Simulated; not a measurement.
Input

```yaml
crystal:
  lattice:
    - [2.6701920367, 0.0, 0.0]
    - [-1.3350960184, 2.3124541367, 0.0]
    - [0.0, 0.0, 9.372443101]
  atoms:
    - { symbol: W, position: [1.0, 1.0, 0.0] }
    - { symbol: W, position: [1.0, 0.0, 0.5] }
    - { symbol: W, position: [0.3333333333, 0.6666666667, 0.25] }
    - { symbol: W, position: [0.6666666667, 0.3333333333, 0.75] }
hamiltonian:
  xc: lda
  pseudopotentials:
    kind: paw
    paw:
      W: "pseudopotentials/W.paw"
basis:
  ecutwfc: 420
  fft_grid_basis: typed
kpoints:
  mp_grid: { grid: [15, 15, 4], shift: [0, 0, 0] }
magnetization:
  spin_polarized: false
scf:
  occupations: { method: fermi_dirac, width: 0.1 }
  lower_state_search: "off"
output:
  stress: true
  write_density: true
  write_potential: true
  elf: true
  volumetric_format: npy
```

Terminal output

```
Warning: the record states the generating functional pbe (its physics header spells it `PBE`), which answers neither for hamiltonian.xc's functional nor for the lda family's — results may be inconsistent (PPs are generated against a specific XC)
Engine: dft, x86_64-unknown-linux-gnu
Pseudopotentials: kind: paw
Pseudopotential: W, paw, valence charge 14, recommended cutoff 420 eV (normal) 
Functional definition: SPW92
  exchange = slater_x
  correlation = pw_c
Crystal: 4 atoms, lattice volume = 57.872 Å³
Basis set: ecut = 420 eV, 1153 PW (Γ)
Bands: 34, of which v1, the nominal top of the filled ones, is band 28 counted from 1 (27 counted from 0)
Symmetry: 24 space group operations
Space group: P63/mmc (ITA 194), of the structure as read, at distance tolerance 3.9e-5 Å
k-points: 81 of 900
Non-local potential: W, projectors of the file, l = 0: 3, l = 1: 2, l = 2: 2, l = 3: 1
PAW form: soft (Blöchl's): semilocal exchange-correlation on the pseudo side does not see the compensation charge
PAW frozen core: W, regenerated for the run's functional, and the local potential with it (the file was generated under x = pbe(κ = 0.804, μ = 0.2195149727645171), c = pbe(β = 0.06672455060314922))
PAW one-centre angular grid: W, 590 points (default); XC on 64 Gauss nodes
Initial density: superposition of atomic densities (neutral atoms: chi_scale 0, normalization atom), corrected by the library's trained network
Initial wavefunctions: pseudopotential atomic-orbital guess
Functional: x = slater, c = lda
SCF iter   1: F=—  HF=-40517.060043 eV  |F-HF|=—  |Δ(HF+E_count)|=         —  Δρ=1.00e-2  dr2=6.62e-2  ethr=1.77e-3  ⟨swp⟩=5.0  Hψ=10940  notcnv=0
SCF iter   2: F=—  HF=-40517.048898 eV  |F-HF|=—  |Δ(HF+E_count)|=   1.11e-2  Δρ=6.41e-3  dr2=3.11e-2  ethr=1.18e-4  ⟨swp⟩=1.0  Hψ=3403  notcnv=0
SCF iter   3: F=—  HF=-40517.040916 eV  |F-HF|=—  |Δ(HF+E_count)|=   7.98e-3  Δρ=4.81e-4  dr2=1.83e-4  ethr=5.55e-5  ⟨swp⟩=2.0  Hψ=3705  notcnv=0
SCF iter   4: F=—  HF=-40517.040886 eV  |F-HF|=—  |Δ(HF+E_count)|=   3.08e-5  Δρ=1.52e-4  dr2=2.34e-5  ethr=3.27e-7  ⟨swp⟩=2.2  Hψ=4008  notcnv=0
SCF iter   5: F=—  HF=-40517.040885 eV  |F-HF|=—  |Δ(HF+E_count)|=   1.40e-7  Δρ=4.19e-5  dr2=8.48e-7  ethr=4.18e-8  ⟨swp⟩=1.9  Hψ=3573  notcnv=0
SCF iter   6: F=-40517.040885 eV  HF=-40517.040885 eV  |F-HF|=7.09e-9  |Δ(HF+E_count)|=   7.88e-8  Δρ=7.55e-6  dr2=2.15e-8  ethr=1.79e-10  ⟨swp⟩=10.1  Hψ=18958  notcnv=0
SCF 1 converged in 6 iterations: F = -40517.040885 eV  dr2 = 2.15e-8
SCF converged after 6 iterations
Free energy (F): -40517.040885 eV
Harris-Foulkes:  -40517.040885 eV  (|F-HF|=7.09e-9)
Internal energy: -40516.918510 eV  (E = F + TS)
E sigma→0 (E₀):  -40516.979698 eV
Entropy (-TS):   -0.122375 eV (-30.594 meV/atom)
Fermi energy:    24.295097 eV
--- Per-component energies (eV) ---
  E_band       = -207.591149
  E_kinetic    = 1825.292311
  E_local      = -2184.397899  (includes V_loc(G=0)·N_el)
  E_nonlocal   = 30.372943
  E_hartree    = 804.781908
  E_xc         = -1067.504735
  E_vxc        = -965.159437  (∫ρ·V_xc dr)
  E_paw        = -33241.136041  (= ΣΔE_a)
  E_vpaw       = -523.267737  (= ΣTr[D̂ρ^β])
  E_aug_tail   = -0.000249  (compensation charges beyond the density's cutoff)
  E_ewald      = -6685.459360
  E_core_change = 1.132612  (= ΣΔE_core)
  E_smearing   = -0.122375  (= −TS)
  E_closure    = -0.000000  (closes the sum)
  Σ components = -40517.040885   (vs F -40517.040885, Δ=0.00e0)
--- Stress (GPa, compression-positive) ---
       32.436820       0.000000       0.000000
        0.000000      32.436820       0.000000
        0.000000       0.000000      26.407547
  P = ⅓ Tr σ = 30.4271 GPa (304.271 kbar)
--- Band table (eV; the first three rows and the last of 81) ---
  k-point 0: bands = ["-49.2119", "-49.1601", "-49.1209", "-49.0682", "-14.3051", "-13.6130", "-13.5818", "-12.8275", "-12.6928", "-12.6928", "-12.6334", "-12.6334", "-12.5957", "-12.5957", "-12.5352", "-12.5352", "14.6142", "16.8335", "16.8385", "17.7887", "21.9348", "21.9781", "22.4103", "23.4497", "23.4497", "23.6288", "23.6288", "23.9592", "23.9592", "24.1872", "24.1872", "24.6391", "26.7104", "26.7104"]
  k-point 1: bands = ["-49.2069", "-49.1733", "-49.1075", "-49.0733", "-14.2531", "-13.8751", "-13.3106", "-12.8886", "-12.6872", "-12.6872", "-12.6493", "-12.6493", "-12.5797", "-12.5797", "-12.5410", "-12.5410", "14.7950", "16.0493", "17.4225", "17.7780", "21.9274", "22.3251", "22.4155", "23.4934", "23.4934", "23.6433", "23.6433", "23.9338", "23.9338", "24.1190", "24.1190", "24.2239", "26.8368", "26.8368"]
  k-point 2: bands = ["-49.1929", "-49.1929", "-49.0876", "-49.0876", "-14.1035", "-14.1035", "-13.0602", "-13.0602", "-12.6715", "-12.6715", "-12.6715", "-12.6715", "-12.5570", "-12.5570", "-12.5570", "-12.5570", "15.3066", "15.3066", "17.6998", "17.6998", "22.1188", "22.1188", "23.2950", "23.2950", "23.5943", "23.5943", "23.5943", "23.5943", "23.9833", "23.9833", "23.9833", "23.9833", "27.1403", "27.1403"]
  k-point 80: bands = ["-48.9708", "-48.9708", "-48.9314", "-48.9314", "-13.9692", "-13.9692", "-13.9126", "-13.9126", "-13.7603", "-13.7603", "-13.7114", "-13.7114", "-13.1666", "-13.1666", "-13.1533", "-13.1533", "19.7014", "19.7014", "20.6091", "20.6091", "21.2116", "21.2116", "21.2997", "21.2997", "22.7874", "22.7874", "22.7931", "22.7931", "24.9012", "24.9012", "25.9555", "25.9555", "28.8282", "28.8282"]
```

The run behind this (4 atoms in its input) needed 2.4 s (wall time) on 2 threads of Intel Xeon 6975P-C (Granite Rapids). The host was shared, and the program was a development build.
